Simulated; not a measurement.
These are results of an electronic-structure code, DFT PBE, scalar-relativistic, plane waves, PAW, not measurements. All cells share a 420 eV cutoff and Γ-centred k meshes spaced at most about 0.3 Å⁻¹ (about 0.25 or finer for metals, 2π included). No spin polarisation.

Each guess is relaxed in cell and atoms at zero pressure, on a coarse mesh first where it starts far from rest and then on a converged one. The steps can't lower the symmetry of the start, but it can rise. Energies are static (0 K, no zero-point motion).

Two unrelaxed guesses for ScSi4O:

A.

```yaml
crystal:
  lattice:
    - [0.00000, 3.47404, 3.47404]
    - [3.47404, 0.00000, 3.47404]
    - [3.47404, 3.47404, 0.00000]
  atoms:
    - { symbol: Sc, position: [0.75000, 0.75000, 0.75000] }
    - { symbol: Si, position: [0.87322, 0.37559, 0.37559] }
    - { symbol: Si, position: [0.37559, 0.37559, 0.37559] }
    - { symbol: Si, position: [0.37559, 0.87322, 0.37559] }
    - { symbol: Si, position: [0.37559, 0.37559, 0.87322] }
    - { symbol: O, position: [0.00000, 0.00000, 0.00000] }
```

B.

```yaml
crystal:
  lattice:
    - [4.02719, 0.00000, 0.00000]
    - [-2.01359, 3.48765, 0.00000]
    - [0.00000, 0.00000, 6.05106]
  atoms:
    - { symbol: Sc, position: [0.00000, 0.00000, 0.50000] }
    - { symbol: Si, position: [0.33333, 0.66667, 0.00000] }
    - { symbol: Si, position: [0.66667, 0.33333, 0.00000] }
    - { symbol: Si, position: [0.33333, 0.66667, 0.50000] }
    - { symbol: Si, position: [0.66667, 0.33333, 0.50000] }
    - { symbol: O, position: [0.00000, 0.00000, 0.00000] }
```

Question: Do they relax into the same structure? If not, which is lower?

Answer: No. B ends lower, by 15 meV/atom. A: F-43m at 14.0 Å³/atom → F-43m at 14.4 Å³/atom; B: P6/mmm at 14.2 Å³/atom → P6/mmm at 15.6 Å³/atom. The shortest distance is 2.45 Å (Si–Si) in the end of A and 2.33 Å (Sc–O and Si–Si) in the end of B. The end of A holds Si–Si bonds in all directions (shortest 2.45 Å); the end of B holds Si–Si chains (shortest 2.33 Å). End of A. Conventional cell: a = 7.015 Å. Sc is surrounded by 12 Si at 2.91 Å and 4 O at 3.04 Å; Si has 6 Si at 2.45–2.51 Å, 3 O at 2.91 Å and 3 Sc at 2.91 Å; around O lie 12 Si at 2.91 Å and 4 Sc at 3.04 Å. End of B. Conventional cell: a = 4.809 Å, c = 4.663 Å. Sc is surrounded by 2 O at 2.33 Å and 6 Si at 2.78 Å; Si on its first site is surrounded by 2 Si at 2.33 Å, 3 Si at 2.78 Å and 3 O at 2.78 Å; around O lie 2 Sc at 2.33 Å and 6 Si at 2.78 Å; 1 more site not described.

Ends held by symmetry can be saddle points. The k mesh leaves some 4 meV/atom of noise in the energy of each metallic cell. A magnetic state wasn't ruled out in cells without spin, among them P6/mmm, F-43m.
